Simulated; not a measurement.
The calculation used DFT PBE, scalar-relativistic, plane waves, PAW. Cutoff 420 eV, Γ-centred meshes of about 0.25 Å⁻¹ or finer for metals and 0.3 Å⁻¹ for insulators (2π included), Gaussian smearing. No spin polarisation.

These are static total energies at zero pressure.

Two forms of SnGeTe3 were relaxed alike.

A.

```
CELL_PARAMETERS angstrom
3.74013 2.15936 6.73160
-3.74013 2.15936 6.73160
0.00000 -4.31873 6.73160
ATOMIC_POSITIONS crystal
Sn 0.33525 0.33525 0.33525
Sn 0.66475 0.66475 0.66475
Ge 0.14940 0.14940 0.14940
Ge 0.85060 0.85060 0.85060
Te 0.73901 0.45359 0.08128
Te 0.45359 0.08128 0.73901
Te 0.08128 0.73901 0.45359
Te 0.26099 0.54641 0.91872
Te 0.54641 0.91872 0.26099
Te 0.91872 0.26099 0.54641
```

B.

```
CELL_PARAMETERS angstrom
3.72461 2.15040 6.82413
-3.72461 2.15040 6.82413
0.00000 -4.30080 6.82413
ATOMIC_POSITIONS crystal
Sn 0.70327 0.70327 0.70327
Sn 0.20327 0.20327 0.20327
Ge 0.51788 0.51788 0.51788
Ge 0.01788 0.01788 0.01788
Te 0.11869 0.78604 0.40512
Te 0.40512 0.11869 0.78604
Te 0.78604 0.40512 0.11869
Te 0.28604 0.61869 0.90512
Te 0.90512 0.28604 0.61869
Te 0.61869 0.90512 0.28604
```

Question: Which placement of the atoms is lower in energy, and by how much?

Answer: They are level within the accuracy (3 meV/atom apart, with B the lower in these runs). The two share one framework of sites and differ in which element sits where. A has the ilmenite type, space group R-3 (No. 148), 32.6 Å³/atom and no gap on its mesh; B has Sn and Ge ordered on corundum sites, space group R3c (No. 161), 32.8 Å³/atom and no gap. Counting Te atoms around Ge and Sn (those within 1.25 times the shortest such distance or 1.15 times the sum of covalent radii), A and B both have Sn 6, Ge 6. In A, Sn is surrounded by 6 Te at 3.01–3.06 Å; around Ge lie 6 Te at 2.92–3.00 Å; around Te lie 2 Ge at 2.92–3.00 Å and 2 Sn at 3.01–3.06 Å. In B, Sn has 6 Te at 2.99–3.08 Å; Ge is surrounded by 6 Te at 2.90–3.00 Å; around Te lie 2 Ge at 2.90–3.00 Å and 2 Sn at 2.99–3.08 Å. Both come from trial cells of a structure search, whose lowest cell (R-3, 33.5 Å³/atom) lies 116 meV/atom below the lower of the two.

The k mesh leaves some 4 meV/atom of noise in the energy of each metallic cell. Spin–orbit coupling, which can matter for Te, is left out. Cells relaxed within their symmetry can be saddle points.

Cost: 3 of the runs behind this (PBE cell relaxation; inputs of 10 atoms) took 14 to 17 min of wall time each, on one thread of Intel Xeon at 2.5 GHz (Skylake/Cascade Lake). Launch command: `dft run input.yaml --threads 1 --pin off --max-ram 2560MiB --backend cpu --events-out ev --progress --plain --runs-dir out`. The hosts were shared with other jobs. The program was a development build.
